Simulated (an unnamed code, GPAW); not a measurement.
# A Rh chain with an Al atom on top of one atom: relaxation, then transmission at several levels, part 2 of 4

Wanted: T(E) of a Rh chain with an Al atom on top of one atom at a relaxed geometry in two programs, beside the unrelaxed structure.

GPAW 26.7.0 and the unnamed code; unnamed-code plane waves; relaxation of the junction with the lead ends held (the session's first sound run).

So far. Step 2 (Relaxation): The relaxation lowered the energy of the cell by 1.05 eV.

### 3. Plane-wave reference (PBE)

Plane waves give the reference curve, free of the bias of atom-centred orbitals.

This step: unnamed-code plane waves; Landauer transmission by layers, zero bias (unnamed code).

Input file input.yaml:

```yaml
crystal:
  lattice:
    - [9.0, 0.0, 0.0]
    - [0.0, 9.0, 0.0]
    - [0.0, 0.0, 39.1]
  atoms:
    - { symbol: Rh, position: [0.5, 0.5, 0.0294117647] }
    - { symbol: Rh, position: [0.5, 0.5, 0.0882352941] }
    - { symbol: Rh, position: [0.5, 0.5, 0.1470588235] }
    - { symbol: Rh, position: [0.5, 0.5, 0.2058823529] }
    - { symbol: Rh, position: [0.5, 0.5, 0.2647058824] }
    - { symbol: Rh, position: [0.5, 0.5, 0.3235294118] }
    - { symbol: Rh, position: [0.518290302, 0.4940832155, 0.3827939934] }
    - { symbol: Rh, position: [0.4839978685, 0.5051890085, 0.4433888611] }
    - { symbol: Rh, position: [0.3494684596, 0.502738075, 0.5000093574] }
    - { symbol: Al, position: [0.6061891637, 0.4970448962, 0.4999629186] }
    - { symbol: Rh, position: [0.4839854273, 0.498373645, 0.5565945643] }
    - { symbol: Rh, position: [0.5192717378, 0.5004709464, 0.617188269] }
    - { symbol: Rh, position: [0.5, 0.5, 0.6764705882] }
    - { symbol: Rh, position: [0.5, 0.5, 0.7352941176] }
    - { symbol: Rh, position: [0.5, 0.5, 0.7941176471] }
    - { symbol: Rh, position: [0.5, 0.5, 0.8529411765] }
    - { symbol: Rh, position: [0.5, 0.5, 0.9117647059] }
    - { symbol: Rh, position: [0.5, 0.5, 0.9705882353] }
kpoints:
  mp_grid: { grid: [1, 1, 2] }
hamiltonian:
  xc: pbe
scf:
  occupations: { method: fermi_dirac, width: 0.1 }
output:
  transmission:
    leads: [[0, 1]]
    e_range: [-2, 2]
    de: 0.025
    kmesh: [1, 1]
    reduced_basis: true
  write_potential: true
  write_density: true
  volumetric_format: npy
```

Run with:

```sh
dft run input.yaml --threads 4 --pin off --max-ram 8192MiB --backend cpu --events-out ev --progress --plain --runs-dir out
```

Numbers of over 12 decimals in the logs are rounded to 6 here.

Log:

```text
[...]
Crystal: 18 atoms, lattice volume = 3167.100 Å³
Basis set: ecut = 420 eV, 61855 PW (Γ)
Bands: 176, of which v1, the nominal top of the filled ones, is band 146 counted from 1 (145 counted from 0)
Symmetry: 1 space group operations
[...]
k-points: 2
[...]
SCF iter   1: F=—  HF=-109334.752159 eV  |F-HF|=—  |Δ(HF+E_count)|=         —  Δρ=2.42e-2  dr2=1.79e2  ethr=1.77e-3  ⟨swp⟩=6.0  Hψ=1299  notcnv=0
[...]
SCF iter  13: F=-109332.796947 eV  HF=-109332.796947 eV  |F-HF|=6.37e-9  |Δ(HF+E_count)|=   5.53e-8  Δρ=6.68e-7  dr2=2.22e-8  ethr=3.42e-11  ⟨swp⟩=14.5  Hψ=878  notcnv=0
SCF 1 converged in 13 iterations: F = -109332.796947 eV  dr2 = 2.22e-8
[...]
transmission: 49 of 294 steps passed
transmission: 98 of 294 steps passed
[...]
transmission: 294 of 294 steps passed
WARN: The output density's exchange-correlation potential varies sharply where the density is thin. Do not read a vacuum level from v_tot or v_xc, or from such a field of the output density. On a cell that repeats whose density bears no net charge and no dipole along the vacuum's axis use v_es (v_loc + v_h of the components); under efield.dipole_correction with no amplitude use v_es + v_field, which holds any externa [...]
SCF converged after 13 iterations
Free energy (F): -109332.796947 eV
[...]
Internal energy: -109331.126049 eV  (E = F + TS)
E sigma→0 (E₀):  -109331.961498 eV
Entropy (-TS):   -1.670898 eV (-92.828 meV/atom)
Fermi energy:    -3.076532 eV
[...]
--- Band table (eV) ---
  k-point 0: bands = [... 142 lower, -3.2139, -3.2101, -3.1789, -3.1780, -3.0895, -3.0282, -2.9938, -2.9635, ... 26 higher]
  k-point 1: bands = [... 142 lower, -3.2159, -3.2076, -3.1799, -3.1757, -3.1028, -3.0762, -3.0357, -3.0064, ... 26 higher]
--- Transmission ---
  basis      : 717 plane waves across, 49 finite elements along
  points     : 1, standing for a mesh of 1 x 1
  filling    : by the input's occupations and mesh, since the crystals that have channels conduct as metals do. If one of these is a semiconductor, that mesh has misplaced its level
  energies   : 161 from -2.000000 to 2.000000 eV about the Fermi level, 0.025000 eV apart; the leads are filled to 0.000000 eV, and channels, transmission and decay are at 0.000000 eV
  crystal 0  : Rh1, at the sites [0, 1], period 2.3000 Å, over 27.60 Å; its Hamiltonian steps by up to 5.6 meV
    offset         : up to 0.0000 Å between an atom of the period and one for which it stands
    filled         : 69.6 meV over the level at which it is neutral
    channels       : 4.000000e0 a spin
    conductance    : 3.8877e14 S/m² at 300 K; may be off by some 0.0 % by where its bands' edges are placed, 14.6 % from the distance to neutral
  junction   : crystal 0 to crystal 0, 0.70 to 37.50 Å
    transmission   : 2.189458e0 a spin
    error estimate : 3.365955e-4 a spin from the reduction of the transverse basis, at the most 2.179452e-1 at -1.875000 eV
    conductance    : 2.1302e14 S/m² at 300 K (2.1310e14 on every other energy)
    error estimate : 0.0 % from the energy spacing and 0.0 % from band edges of the leads and from resonances (wavevectors taken as independent; lower de), 0.0 % from the reduction of the transverse basis, 2.3 % from the steps of its leads' Hamiltonians or their offsets (lay more layers), 12.9 % from the distance to neutral
    resistance     : 2.1222e-3 Ω µm² beyond half of each lead's own
```

It took 1.8 min on 4 threads of Arm Neoverse V2, shared host; peak memory 4.9 GiB; 5.3 min of CPU time.

This step gave:

```yaml
free_energy: -109332.7969 eV
lead_level: 0 eV from the Fermi level
transmission_at_the_fermi_level_one_spin: 2.189
open_channels_of_the_lead_at_the_fermi_level_one_spin: 4
step_of_the_potential_along_the_lead: 5.6 meV
offset_of_the_lead: 0 Å
filling_of_the_lead_less_its_bulk_value_in_size: 69.6 meV
conductance: 2.227 G₀
```

One spin. Transmission, zone mean against energy, zero at the Fermi level:

energy (eV), transmission, zone mean and a bar from the least value:
```
   -2.000       1.68 ##########
   -1.900       1.84 ############
   -1.800       1.94 #############
   -1.600       1.38 ######
   -1.400       1.04 #
   -1.200       1.40 ######
   -1.000       2.91 ###########################
   -0.825       3.16 ##############################
   -0.800       3.15 ##############################
   -0.600       3.02 ############################
   -0.400       3.00 ############################
   -0.200       2.83 #########################
    0.000       2.19 #################
    0.200       2.04 ###############
    0.400       1.99 ##############
    0.600       1.91 #############
    0.800       1.84 ############
    1.000       1.51 #######
    1.200       0.98 
    1.400       0.99 
    1.600       0.99 
    1.800       1.00 
    2.000       1.00
```

One spin. Open channels, zone mean against energy, zero at the Fermi level:

| energy (eV) | open channels, zone mean |
| --- | --- |
| -2.000 | 3 |
| -1.900 | 3 |
| -1.800 | 3 |
| -1.700 | 3 |
| -1.600 | 3 |
| -1.500 | 3 |
| -1.400 | 3 |
| -1.300 | 3 |
| -1.200 | 5 |
| -1.100 | 5 |
| -1.000 | 5 |
| -0.900 | 5 |
| -0.800 | 6 |
| -0.700 | 6 |
| -0.600 | 6 |
| -0.500 | 6 |
| -0.400 | 6 |
| -0.300 | 6 |
| -0.200 | 6 |
| -0.100 | 6 |
| 0.000 | 4 |
| 0.100 | 4 |
| 0.200 | 4 |
| 0.300 | 4 |
| 0.400 | 4 |
| 0.500 | 4 |
| 0.600 | 4 |
| 0.700 | 4 |
| 0.800 | 4 |
| 0.900 | 4 |
| 1.000 | 3 |
| 1.100 | 3 |
| 1.200 | 1 |
| 1.300 | 1 |
| 1.400 | 1 |
| 1.500 | 1 |
| 1.600 | 1 |
| 1.700 | 1 |
| 1.800 | 1 |
| 1.900 | 1 |
| 2.000 | 1 |

Crystal 0, spin -, k parallel (0, 0); distinct values, listed up to 1.5 1/Å. Table of Im kz of the slowest decaying states by energy, zero at the Fermi level:

| energy (eV) | decay 1 (Å⁻¹) | decay 2 (Å⁻¹) | decay 3 (Å⁻¹) | decay 4 (Å⁻¹) |
| --- | --- | --- | --- | --- |
| -2.000 | 0.594 | 0.686 | 0.687 | 1.31 |
| -1.800 | 0.538 | 0.597 | 0.598 | 1.29 |
| -1.600 | 0.475 | 0.485 | 0.486 | 1.27 |
| -1.400 | 0.325 | 0.326 | 0.402 | 1.25 |
| -1.200 | 0.313 | 1.23 | 1.27 | 1.38 |
| -1.000 | 0.185 | 1.21 | 1.25 | 1.36 |
| -0.800 | 1.19 | 1.23 | 1.34 | 1.47 |
| -0.600 | 1.17 | 1.21 | 1.32 | 1.45 |
| -0.400 | 1.14 | 1.19 | 1.30 | 1.43 |
| -0.200 | 1.12 | 1.16 | 1.27 | 1.42 |
| 0.000 | 0.224 | 0.224 | 1.10 | 1.14 |
| 0.200 | 0.392 | 0.392 | 1.08 | 1.12 |
| 0.400 | 0.495 | 1.05 | 1.05 | 1.09 |
| 0.600 | 0.572 | 0.572 | 1.03 | 1.07 |
| 0.800 | 0.634 | 0.634 | 1.00 | 1.04 |
| 1.000 | 0.0505 | 0.685 | 0.685 | 0.980 |
| 1.200 | 0.0336 | 0.0340 | 0.182 | 0.729 |
| 1.400 | 0.112 | 0.112 | 0.250 | 0.767 |
| 1.600 | 0.147 | 0.147 | 0.302 | 0.800 |
| 1.800 | 0.169 | 0.169 | 0.344 | 0.830 |
| 2.000 | 0.180 | 0.180 | 0.380 | 0.855 |

Crystal 0, spin -, k parallel (0, 0). Re kz of states that move upwards against energy, zero at the Fermi level:

| energy (eV) | channel 1 (Å⁻¹) | channel 2 (Å⁻¹) | channel 3 (Å⁻¹) | channel 4 (Å⁻¹) | channel 5 (Å⁻¹) | channel 6 (Å⁻¹) |
| --- | --- | --- | --- | --- | --- | --- |
| -2.000 | -0.720 | -0.720 | 0.678 | - | - | - |
| -1.800 | -0.678 | -0.678 | 0.703 | - | - | - |
| -1.600 | -0.638 | -0.638 | 0.728 | - | - | - |
| -1.400 | -0.599 | -0.598 | 0.754 | - | - | - |
| -1.200 | -0.560 | -0.560 | 0.187 | 0.189 | 0.780 | - |
| -1.000 | -0.523 | -0.522 | 0.436 | 0.437 | 0.808 | - |
| -0.800 | -0.485 | -0.485 | 0.171 | 0.605 | 0.606 | 0.836 |
| -0.600 | -0.448 | -0.448 | 0.304 | 0.757 | 0.757 | 0.866 |
| -0.400 | -0.411 | -0.411 | 0.393 | 0.898 | 0.912 | 0.912 |
| -0.200 | -0.374 | -0.374 | 0.465 | 0.933 | 1.10 | 1.10 |
| 0.000 | -0.336 | -0.336 | 0.525 | 0.971 | - | - |
| 0.200 | -0.298 | -0.298 | 0.578 | 1.01 | - | - |
| 0.400 | -0.258 | -0.258 | 0.625 | 1.06 | - | - |
| 0.600 | -0.215 | -0.215 | 0.667 | 1.12 | - | - |
| 0.800 | -0.168 | -0.168 | 0.705 | 1.20 | - | - |
| 1.000 | -0.112 | -0.112 | 0.740 | - | - | - |
| 1.200 | 0.772 | - | - | - | - | - |
| 1.400 | 0.802 | - | - | - | - | - |
| 1.600 | 0.830 | - | - | - | - | - |
| 1.800 | 0.856 | - | - | - | - | - |
| 2.000 | 0.880 | - | - | - | - | - |

The electrostatic potential energy of an electron (with the applied field's), less the Fermi level, planar mean oscillates, so the rows of the table below give means over windows of 2.32 Å about each position, cut where the curve ends. Its first 14 maxima inside the range that stand out by 2 % of the span (Å: eV): 2.3: 4.89, 4.6: 4.88, 7.0: 4.88, 9.3: 4.86, 11.4: 4.84, 13.8: 4.81, 16.1: 4.64, 18.2: 4.04, 20.9: 4.04, 23.0: 4.64, 25.3: 4.81, 27.7: 4.84, 29.8: 4.86, 32.1: 4.88. Its first 14 minima: 1.2: 2.92, 3.5: 2.92, 5.8: 2.92, 8.1: 2.93, 10.3: 2.91, 12.6: 2.88, 14.9: 2.76, 17.4: 2.53, 19.6: 1.10, 21.7: 2.53, 24.2: 2.76, 26.5: 2.88, 28.8: 2.91, 31.0: 2.93.

The electrostatic potential energy of an electron (with the applied field's), less the Fermi level, planar mean by z; means over each step:

| z (Å) | electrostatic potential energy of an electron (with the applied field's), less the Fermi level, planar mean (eV) |
| --- | --- |
| 1.16 | 3.95 |
| 3.48 | 3.95 |
| 5.80 | 3.94 |
| 8.12 | 3.94 |
| 10.44 | 3.91 |
| 12.76 | 3.89 |
| 15.08 | 3.77 |
| 17.40 | 3.48 |
| 19.72 | 2.50 |
| 22.04 | 3.57 |
| 24.36 | 3.79 |
| 26.68 | 3.89 |
| 29.00 | 3.92 |
| 31.32 | 3.94 |
| 33.64 | 3.94 |
| 35.96 | 3.95 |
| 38.28 | 3.72 |

The valence density, planar mean oscillates, so the rows of the table below give means over windows of 2.32 Å about each position, cut where the curve ends. Its first 14 maxima inside the range that stand out by 2 % of the span (Å: e/Å³): 1.2: 0.202, 3.5: 0.202, 5.8: 0.201, 8.1: 0.200, 10.3: 0.199, 12.6: 0.201, 14.9: 0.200, 17.4: 0.200, 19.6: 0.212, 21.7: 0.200, 24.2: 0.200, 26.5: 0.201, 28.8: 0.199, 31.0: 0.200. Its first 14 minima: 2.3: 0.0219, 4.6: 0.0220, 7.0: 0.0221, 9.3: 0.0223, 11.4: 0.0222, 13.8: 0.0218, 16.2: 0.0200, 18.4: 0.0320, 20.7: 0.0320, 22.9: 0.0200, 25.3: 0.0217, 27.7: 0.0222, 29.8: 0.0223, 32.1: 0.0221.

Valence density, planar mean against z; means over each step:

| z (Å) | valence density, planar mean (e/Å³) |
| --- | --- |
| 1.16 | 0.0907 |
| 3.48 | 0.0907 |
| 5.80 | 0.0907 |
| 8.12 | 0.0907 |
| 10.44 | 0.0907 |
| 12.76 | 0.0906 |
| 15.08 | 0.0903 |
| 17.40 | 0.0935 |
| 19.72 | 0.103 |
| 22.04 | 0.0917 |
| 24.36 | 0.0905 |
| 26.68 | 0.0907 |
| 29.00 | 0.0907 |
| 31.32 | 0.0908 |
| 33.64 | 0.0907 |
| 35.96 | 0.0908 |
| 38.28 | 0.108 |

The largest of the program's own error estimates on the conductance is 13 %. T at the Fermi level is 2.19 of 4 open channels a spin.

### 4. GPAW, dzp

The script solves lead and junction separately, takes H and S in the orbital basis, and joins semi-infinite leads through their self-energies; the dzp basis is the working standard.

This step: GPAW LCAO, PAW setups; Landauer transmission from Green's functions with principal layers (ASE), zero bias (GPAW 26.7.0).

Input file run.py:

```python
import json
import numpy as np
from ase import Atoms
from ase.transport.calculators import TransportCalculator
from gpaw import GPAW, FermiDirac
from gpaw.lcao.tools import get_lcao_hamiltonian
from scipy.linalg import eigh

# The junction with lead layers at both ends, along the third cell vector
device = Atoms(
    ['Rh', 'Rh', 'Rh', 'Rh', 'Rh', 'Rh', 'Rh', 'Rh', 'Rh', 'Al', 'Rh', 'Rh', 'Rh', 'Rh', 'Rh', 'Rh', 'Rh', 'Rh'],
    positions=[
        [4.50000, 4.50000, 1.15000],
        [4.50000, 4.50000, 3.45000],
        [4.50000, 4.50000, 5.75000],
        [4.50000, 4.50000, 8.05000],
        [4.50000, 4.50000, 10.35000],
        [4.50000, 4.50000, 12.65000],
        [4.66461, 4.44675, 14.96725],
        [4.35598, 4.54670, 17.33650],
        [3.14522, 4.52464, 19.55037],
        [5.45570, 4.47340, 19.54855],
        [4.35587, 4.48536, 21.76285],
        [4.67345, 4.50424, 24.13206],
        [4.50000, 4.50000, 26.45000],
        [4.50000, 4.50000, 28.75000],
        [4.50000, 4.50000, 31.05000],
        [4.50000, 4.50000, 33.35000],
        [4.50000, 4.50000, 35.65000],
        [4.50000, 4.50000, 37.95000]],
    cell=[[9.0, 0.0, 0.0], [0.0, 9.0, 0.0], [0.0, 0.0, 39.1]],
    pbc=True)

# One principal layer of the lead: the first 5 atoms of the device
lead = Atoms(
    ['Rh', 'Rh', 'Rh', 'Rh', 'Rh'],
    positions=[
        [4.50000, 4.50000, 1.15000],
        [4.50000, 4.50000, 3.45000],
        [4.50000, 4.50000, 5.75000],
        [4.50000, 4.50000, 8.05000],
        [4.50000, 4.50000, 10.35000]],
    cell=[[9.0, 0.0, 0.0], [0.0, 9.0, 0.0], [0.0, 0.0, 11.5]],
    pbc=True)

settings = dict(mode='lcao', basis='dzp', xc='PBE', h=0.2,
                occupations=FermiDirac(0.1), maxiter=250,
                mixer=dict(beta=0.1, nmaxold=8, weight=100.0),
                convergence=dict(density=0.0001))
energies = np.arange(-2, 2 + 1e-9, 0.025)
eta = 0.0001
n1, n2 = 1, 1
# k and -k transmit alike, so half of the mesh across the current serves
mesh = [(i, j) for i in range(n1) for j in range(n2) if (i, j) <= (-i % n1, -j % n2)]
weights = np.array([1 if (i, j) == (-i % n1, -j % n2) else 2 for i, j in mesh]) / (n1 * n2)

# [... helper functions left out ...]
fermi_lead = ground_state(lead, (1, 1, 10), 'lead.txt')
fermi_device = ground_state(device, (1, 1, 2), 'device.txt')
# [... loop over the mesh left out, but for ...]
        # Shift the lead onto the potential of the device's first layer
        shift = ((H[:, 0, 0] - H0[:, 0, 0]) / S0[0, 0]).real.mean()
# [...]
kT = 8.617333e-5 * 300
bias = [0.1, 0.2, 0.5, 1.0, 1.5, 2.0]
# [... integrals and printing left out ...]
```

Run with:

```sh
OMP_NUM_THREADS=1 OPENBLAS_NUM_THREADS=1 python run.py
```

Log:

```text
basis functions: device 472, principal layer 135
Fermi level: lead -3.7264 eV, device -3.5746 eV; lead shifted by -0.0005 eV
largest coupling past the next layer 2.07e-04 eV, largest misfit of the first layer 0.037 eV
  E-E_F (eV)   T (one spin)  [channel counts left out]
    -2.000    1.7087e+00
    -1.975    1.7423e+00
    -1.950    1.7786e+00
    -1.925    1.8168e+00
    -1.900    1.8552e+00
    -1.875    1.8910e+00
    -1.850    1.9202e+00
    -1.825    1.9380e+00
    -1.800    1.9389e+00
    -1.775    1.9185e+00
    -1.750    1.8752e+00
    -1.725    1.8107e+00
    -1.700    1.7306e+00
    -1.675    1.6419e+00
    -1.650    1.5520e+00
    -1.625    1.4664e+00
[...]
1.825    9.9828e-01
     1.850    9.9856e-01
     1.875    9.9878e-01
     1.900    9.9893e-01
     1.925    9.9900e-01
     1.950    9.9895e-01
     1.975    9.9849e-01
     2.000    9.8576e-01
conductance at 300 K: 2.2751 G0 a cell; thermopower 15.62 uV/K
current from the zero-bias T(E) at 0.1 V: 17.668 uA
current from the zero-bias T(E) at 0.2 V: 35.642 uA
current from the zero-bias T(E) at 0.5 V: 92.631 uA
current from the zero-bias T(E) at 1.0 V: 189.19 uA
current from the zero-bias T(E) at 1.5 V: 283.94 uA
current from the zero-bias T(E) at 2.0 V: 371.04 uA
```

This step gave:

| Quantity | Value |
| --- | --- |
| conductance | 2.275 G₀ |
| largest coupling past the next principal layer | 2.07e-4 eV |
| largest misfit of the first principal layer | 0.03725 eV |
| shift that aligns the lead | -5.19e-4 eV |
| basis functions of the junction | 472 |
| basis functions of a principal layer | 135 |
| transmission at the Fermi level (one spin) | 2.275 |

One spin. The transmission, zone mean by energy, zero at the Fermi level:

energy (eV), transmission, zone mean and a bar from the least value:
```
   -2.000       1.71 ##########
   -1.900       1.86 ############
   -1.800       1.94 #############
   -1.700       1.73 ##########
   -1.600       1.39 ######
   -1.500       1.16 ###
   -1.400       1.04 #
   -1.300       0.97 
   -1.200       0.95 
   -1.100       1.17 ###
   -1.000       2.02 ##############
   -0.900       3.00 ##########################
   -0.825       3.30 ##############################
   -0.800       3.26 ##############################
   -0.700       3.10 ###########################
   -0.600       3.03 ###########################
   -0.500       2.99 ##########################
   -0.400       2.98 ##########################
   -0.300       3.00 ##########################
   -0.200       2.95 ##########################
   -0.100       2.75 #######################
    0.000       2.27 #################
    0.100       1.95 #############
    0.200       2.06 ##############
    0.300       2.05 ##############
    0.400       1.99 #############
    0.500       1.92 ############
    0.600       1.85 ############
    0.700       1.79 ###########
    0.800       1.71 ##########
    0.900       1.33 #####
    1.000       1.47 #######
    1.100       0.97 
    1.200       0.97 
    1.300       0.98 
    1.400       0.97 
    1.500       0.99 #
    1.600       0.99 #
    1.700       1.00 #
    1.800       1.00 #
    1.900       1.00 #
    2.000       0.99 #
```

Not self-consistent under bias; the bias window is split evenly. Table of current through one cell, from the zero-bias transmission by bias:

| bias (V) | current through one cell, from the zero-bias transmission (μA) |
| --- | --- |
| 0.100 | 17.7 |
| 0.200 | 35.6 |
| 0.500 | 92.6 |
| 1.000 | 189 |
| 1.500 | 284 |
| 2.000 | 371 |

The transmission of the three most open eigenchannels by energy, zero at the Fermi level:

| energy (eV) | channel 1 | channel 2 | channel 3 |
| --- | --- | --- | --- |
| -2.000 | 0.997 | 0.671 | 0.0411 |
| -1.900 | 0.997 | 0.823 | 0.0360 |
| -1.800 | 0.968 | 0.941 | 0.0300 |
| -1.700 | 0.965 | 0.742 | 0.0233 |
| -1.600 | 0.962 | 0.410 | 0.0160 |
| -1.500 | 0.951 | 0.205 | 0.00840 |
| -1.400 | 0.934 | 0.107 | 0.00187 |
| -1.300 | 0.910 | 0.0609 | 9.3e-4 |
| -1.200 | 0.879 | 0.0437 | 0.0232 |
| -1.100 | 0.854 | 0.222 | 0.0764 |
| -1.000 | 0.935 | 0.502 | 0.394 |
| -0.900 | 0.994 | 0.685 | 0.576 |
| -0.800 | 0.994 | 0.991 | 0.642 |
| -0.700 | 0.994 | 0.982 | 0.697 |
| -0.600 | 0.991 | 0.968 | 0.744 |
| -0.500 | 0.990 | 0.956 | 0.778 |
| -0.400 | 0.995 | 0.949 | 0.807 |
| -0.300 | 0.994 | 0.958 | 0.830 |
| -0.200 | 0.984 | 0.930 | 0.828 |
| -0.100 | 0.988 | 0.833 | 0.755 |
| 0.000 | 0.878 | 0.760 | 0.453 |
| 0.100 | 0.892 | 0.714 | 0.348 |
| 0.200 | 0.887 | 0.642 | 0.497 |
| 0.300 | 0.876 | 0.595 | 0.538 |
| 0.400 | 0.862 | 0.638 | 0.452 |
| 0.500 | 0.849 | 0.674 | 0.366 |
| 0.600 | 0.836 | 0.706 | 0.289 |
| 0.700 | 0.822 | 0.733 | 0.222 |
| 0.800 | 0.796 | 0.748 | 0.161 |
| 0.900 | 0.628 | 0.606 | 0.0988 |
| 1.000 | 0.978 | 0.448 | 0.0442 |
| 1.100 | 0.969 | 5.2e-6 | 1.9e-8 |
| 1.200 | 0.971 | 5.3e-6 | 3.8e-11 |
| 1.300 | 0.978 | 5.3e-6 | 1.8e-12 |
| 1.400 | 0.967 | 5.4e-6 | 0 |
| 1.500 | 0.989 | 5.4e-6 | 0 |
| 1.600 | 0.993 | 5.4e-6 | 0 |
| 1.700 | 0.996 | 5.5e-6 | 0 |
| 1.800 | 0.998 | 5.5e-6 | 0 |
| 1.900 | 0.999 | 5.5e-6 | 0 |
| 2.000 | 0.986 | 5.6e-6 | 2.6e-11 |

At the Fermi level T is 2.27 against 2.19 in plane waves. Couplings past the next layer reach 2.1e-4 eV, small enough to drop; the matrix elements of the cell's first layer differ from the bulk lead's by up to 0.037 eV. That layer keeps its own values in the calculation, and only beyond it is the lead taken as perfect. The Fermi levels of lead and junction count from different zeros of potential, one for each periodic cell; with both set to zero, the small remaining shift is what aligns them. By hand: G = 2.275 × 77.48 μS = 176 μS, a resistance of 5.67 kΩ; at 0.1 V a linear junction would pass 17.6 μA, and the integral over the bias window gives 17.7 μA.

(Part 2 of 4 ends here.)

[Logs are printed without paths, hosts, clocks, repeated set-up lines and the standing remarks that a program may print on its own settings, such as how far it seeks lower states.]

[Hosts, paths, dates, database ids (printed as entryN), source tags and the programs' standing remarks are cut or masked in the printed files.]
